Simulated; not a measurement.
The calculation used DFT PBE, scalar-relativistic, plane waves, PAW. All cells share a 420 eV cutoff and Γ-centred k meshes spaced at most about 0.3 Å⁻¹ (about 0.25 or finer for metals, 2π included). No spin polarisation.

Temperature and zero-point effects are left out.

Two relaxed structures of In₃SbO₄:

A.

Space group R3:H (No. 146). a = 7.682 Å, b = 7.682 Å, c = 8.205 Å, α = 90.00°, β = 90.00°, γ = 120.00°
```tsv
atom	site	symmetry	x	y	z
In	9b	1	0.1783	0.3576	0.5971
Sb	3a	3.	0.0000	0.0000	0.2539
O	3a	3.	0.0000	0.0000	0.8166
O	9b	1	0.7756	0.7757	0.3795
```

B.

Space group P1 (No. 1). a = 5.253 Å, b = 5.622 Å, c = 5.726 Å, α = 105.41°, β = 94.14°, γ = 106.42°
```json
{"atom": "In", "site": "1a", "symmetry": "1", "x": "0.2096", "y": "0.8740", "z": "0.2089"}
{"atom": "In", "site": "1a", "symmetry": "1", "x": "0.3116", "y": "0.2663", "z": "0.8668"}
{"atom": "In", "site": "1a", "symmetry": "1", "x": "0.8647", "y": "0.3317", "z": "0.3677"}
{"atom": "Sb", "site": "1a", "symmetry": "1", "x": "0.6450", "y": "0.6921", "z": "0.6812"}
{"atom": "O", "site": "1a", "symmetry": "1", "x": "0.1499", "y": "0.4875", "z": "0.1561"}
{"atom": "O", "site": "1a", "symmetry": "1", "x": "0.0801", "y": "0.1058", "z": "0.4926"}
{"atom": "O", "site": "1a", "symmetry": "1", "x": "0.5300", "y": "0.0996", "z": "0.0883"}
{"atom": "O", "site": "1a", "symmetry": "1", "x": "0.9844", "y": "0.9185", "z": "0.9137"}
```

Question: Which form is favoured at zero pressure, and by what margin per atom?

Answer: B is lower, by 151 meV/atom. A has space group R3 (No. 146), 17.5 Å³/atom and no gap on its mesh; B has space group P1 (No. 1), 19.3 Å³/atom and a gap of 0.34 eV. Counting O atoms around In and Sb (those within 1.25 times the shortest such distance or 1.15 times the sum of covalent radii; a slash parts the counts of unlike sites), A has In 3, Sb 3 and B has In 3/4, Sb 1. The lower one is the more open, so pressure narrows the difference. In A, around In lie 3 O at 2.17–2.32 Å; around Sb lie 3 O at 2.01 Å; around O on a site of symmetry 3 lie 3 In at 2.26 Å; 1 more site not described. In B, In on its first site is surrounded by 4 O at 2.04–2.10 Å; Sb has 1 O at 2.01 Å, 2 In at 2.89–3.03 Å and 1 O at 3.03 Å; around O on its first site lie 3 In at 2.04–2.17 Å; 5 more sites not described. Origin: A, invented; B, invented, then shaken at random and relaxed again.

Spin–orbit coupling, which can matter for Sb, is left out. Kohn–Sham gaps at this level usually fall short of measured ones. The missing spin–orbit coupling can work the other way here. Cells relaxed within their symmetry can be saddle points.

B's advantage of 151 meV/atom probably reflects where the oxygen goes. Indium is the more electropositive metal and binds oxide more strongly. In B, one indium site has four short In–O contacts, while antimony keeps a single short Sb–O bond and has an indium neighbour at 2.89 Å, close to a normal In–Sb bond. This suggests that antimony is partly reduced and indium more fully oxidised.

In A, the three Sb–O bonds at 2.01 Å, all on one side of the atom, resemble pyramidal Sb(III) with a lone pair. Charge balance then leaves the symmetry-equivalent indium atoms with a fractional average oxidation state below three, which fits the absence of a gap. B's lower symmetry allows the indium sites to differ and the valence electrons to localise in bonds or lone pairs, a plausible origin of its gap.

The ordering concerns these two structures only; it doesn't show that either would survive against separation into indium oxide, indium antimonide and antimony.
